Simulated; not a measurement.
# WSi2As4 (MoSi2N4-type monolayer) by several functionals

All numbers come from a plane-wave code. These are computed values for a non-magnetic cell that may be hypothetical; none is a measurement.

Structure: WSi2As4 as a MoSi2N4-type monolayer, at its r2SCAN minimum. In-plane lattice: a = 3.604 Å, b = 3.604 Å, γ = 120.0°; thickness between the outer nuclei 9.80 Å. Around W lie 6 As at 2.55 Å; around As lie 1 Si at 2.33 Å and 3 W at 2.55 Å; around Si lie 4 As at 2.33–2.35 Å; around As lie 3 Si at 2.35 Å.

Relaxed lattice by functional, symmetry kept:

| functional | k mesh | a (Å) | thickness (Å) |
| --- | --- | --- | --- |
| PBE | 12×12×1 | 3.624 | 9.92 |
| r2SCAN | 12×12×1 | 3.604 | 9.80 |

On this one geometry the levels give:

| level | k mesh | gap (eV) | kind | edges | least direct gap (eV) | rough cost |
| --- | --- | --- | --- | --- | --- | --- |
| PBE | 12×12×1 | 0.48 | direct | K | 0.48 | 100 core-seconds |
| PBE+SOC | 12×12×1 | 0.20 | direct | K | 0.20 | 14 core-minutes |
| r2SCAN | 12×12×1 | 0.55 | direct | K | 0.55 | 2.3 core-minutes |
| HSE06 | 6×6×1 | 0.73 | direct | K | 0.73 | 50 core-minutes |

PBE, PBE+SOC: smearing of 0.02 eV; the others have fixed occupations.
Wave cutoffs: 420 eV, 500 eV (r2SCAN).
Costs come from shared machines and give only the order; PBE's includes the band path. The runs had 4 threads of Arm Neoverse V1 (shared host).

With HSE06 the gap is 0.73 eV and direct, at K. Spin-orbit coupling changes the PBE gap by -0.28 eV, to 0.20 eV.

r2SCAN covers 29 % of the step from PBE to HSE06, while HSE06 needs about 23 times r2SCAN's rough cost (on a coarser mesh). Spin-orbit coupling moves the least or the direct gap by up to 0.28 eV, so it has to be included where a tenth of an eV counts. Among these functionals the gap stays direct.

Only the levels marked +SOC include spin-orbit coupling.

The meshes of the hybrids are coarse, so their gaps aren't converged to the digits shown.

For some runs the program warns that the potential is rough where the density is thin, which bears on empty states near the vacuum.

Small gaps with spin-orbit coupling can be splittings of inverted bands, not the fundamental gap; semilocal functionals often invert bands that the real crystal keeps in order.
